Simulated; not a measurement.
```yaml
crystal:
  lattice:
    - [0.00000, 2.63445, 2.63445]
    - [2.63445, 0.00000, 2.63445]
    - [2.63445, 2.63445, 0.00000]
  atoms:
    - { symbol: Al, position: [0.00000, 0.00000, 0.00000] }
    - { symbol: P, position: [0.25000, 0.25000, 0.25000] }
```

```
orbitals        : PBE
datasets        : hard PAW set made for 700 eV
k mesh          : 4×4×4
empty bands     : 96
response cutoff : 200 eV
wave cutoff     : 700 eV
frequencies     : contour deformation
q → 0 term      : the completed-sum build's own treatment
band sums       : completed
```

Program: an electronic-structure code. The Kohn-Sham gap (from Γ to k = (0, -0.5, -0.5)) is 1.32 eV.

Problem. By how much does G0W0 change the gap?

Solution. By +0.91 eV, to 2.23 eV. The valence edge moves by -1.01 eV (Z = 0.77) and the conduction edge by -0.09 eV (Z = 0.80).

This ran on a trial build of the method. The cell is a model at fixed atoms and needn't be the relaxed known crystal. Points k are given in fractions of the reciprocal vectors. The mesh is coarse, so these are values at the stated settings, not converged ones. The response is still cut, so the gap isn't quite at its basis limit. The build that completes the sums treats q → 0 its own way, which shifts gaps on a coarse mesh by up to tenths of an eV. The gap is read on the mesh, and the crystal's band edges can lie off it. So coarse a mesh can overscreen strongly, which shrinks the G0W0 correction.
